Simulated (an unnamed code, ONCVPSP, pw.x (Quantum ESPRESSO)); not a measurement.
**What a changed setting does to a pw.x run (bcc Zr)**

Potential: optimised norm-conserving Vanderbilt (ONCV), ONCVPSP 4.0.1.1 (patched build), LDA (Perdew-Wang 92); core [Ar] 3d10, reference 4s2 4p6 4d2 5s2; waves: 4s+5s: rc 2.15 bohr, ncon 5, nbas 9, qcut 3.7 1/bohr, 2 projectors; 4p: rc 2.00 bohr, ncon 3, nbas 7, qcut 6.3 1/bohr, 2 projectors, debl 3.5 Ha; 4d: rc 2.60 bohr, ncon 4, nbas 9, qcut 5.3 1/bohr, 2 projectors, debl 2.4 Ha; local part: polynomial inside 1.85 bohr (lpopt 2, dvloc0 2 Ha); core correction: Teter function, fcfact 3.75, rcfact 1.25.

The reference run (k-mesh 13³, cutoffs 105/420 Ry, Fermi–Dirac 0.01 Ry, mixing_beta 0.4, conv_thr 1e-9, no spin) gives 0.03 GPa at 21.346 Å³/atom, where all-electron LAPW gives -0.43 GPa. This run, with its own iteration cap, changes k-mesh points per axis to 1, a wrong or extreme entry chosen on purpose.

```
&control
  calculation='scf', prefix='x', pseudo_dir='./', outdir='./tmp', tstress=.true., disk_io='none'
/
&system
  ibrav=0, nat=1, ntyp=1, ecutwfc=105, ecutrho=420, nbnd=14,
  occupations='smearing', smearing='fd', degauss=0.01
/
&electrons
  conv_thr=1e-09, mixing_beta=0.4, electron_maxstep=70
/
ATOMIC_SPECIES
Zr 1.0 Zr.UPF
CELL_PARAMETERS angstrom
  -1.74750665 1.74750665 1.74750665
  1.74750665 -1.74750665 1.74750665
  1.74750665 1.74750665 -1.74750665
ATOMIC_POSITIONS crystal
Zr 0.0000 0.0000 0.0000
K_POINTS automatic
1 1 1 0 0 0
```

```bash
pw.x < Zr.scf.in > Zr.scf.out
```

**Question.** How does the run end?

**Answer.** It converges in 7 iterations; the free energy moves by +51.9 meV/atom and the pressure by +90.09 GPa. The result is not a property of the crystal.

```
Message from routine setup:
     using ibrav=0 with symmetry is DISCOURAGED, use correct ibrav instead
     lattice parameter (alat)  =       5.7198  a.u.
     unit-cell volume          =     144.0499 (a.u.)^3
     number of electrons       =        12.00
     number of Kohn-Sham states=           14
     kinetic-energy cutoff     =     105.0000  Ry
     charge density cutoff     =     420.0000  Ry
     scf convergence threshold =      1.0E-09
     Exchange-correlation= SLA  PW   NOGX NOGC
     number of k points=     1  Fermi-Dirac smearing, width (Ry)=  0.0100
     iteration #  1     ecut=   105.00 Ry     beta= 0.40
     total energy              =     -99.13651593 Ry
     estimated scf accuracy    <       0.02276831 Ry
     iteration #  2     ecut=   105.00 Ry     beta= 0.40
     total energy              =     -99.13563510 Ry
     estimated scf accuracy    <       0.00706225 Ry
     iteration #  3     ecut=   105.00 Ry     beta= 0.40
     total energy              =     -99.13580502 Ry
     estimated scf accuracy    <       0.00018508 Ry
     iteration #  4     ecut=   105.00 Ry     beta= 0.40
     total energy              =     -99.13581688 Ry
     estimated scf accuracy    <       0.00000091 Ry
     iteration #  5     ecut=   105.00 Ry     beta= 0.40
     total energy              =     -99.13581724 Ry
     estimated scf accuracy    <       0.00000002 Ry
     iteration #  6     ecut=   105.00 Ry     beta= 0.40
     total energy              =     -99.13581723 Ry
     estimated scf accuracy    <       0.00000004 Ry
     iteration #  7     ecut=   105.00 Ry     beta= 0.40
     the Fermi energy is    16.3674 ev
!    total energy              =     -99.13581724 Ry
     estimated scf accuracy    <          2.2E-10 Ry
     smearing contrib. (-TS)   =      -0.03819085 Ry
     The total energy is F=E-TS. E is the sum of the following terms:
     one-electron contribution =     -17.28987566 Ry
     hartree contribution      =      14.33781567 Ry
     xc contribution           =     -16.79962670 Ry
     ewald contribution        =     -79.34593970 Ry
     convergence has been achieved in   7 iterations
          total   stress  (Ry/bohr**3)                   (kbar)     P=      901.19
     Message from routine punch:
     Nothing written, as per user request (disk_io='none')
```

The run took about 0.8 s on one core of a shared host (Neoverse-V1, 64 threads, 503 GiB, load 19).

The version of Quantum ESPRESSO was 7.5.
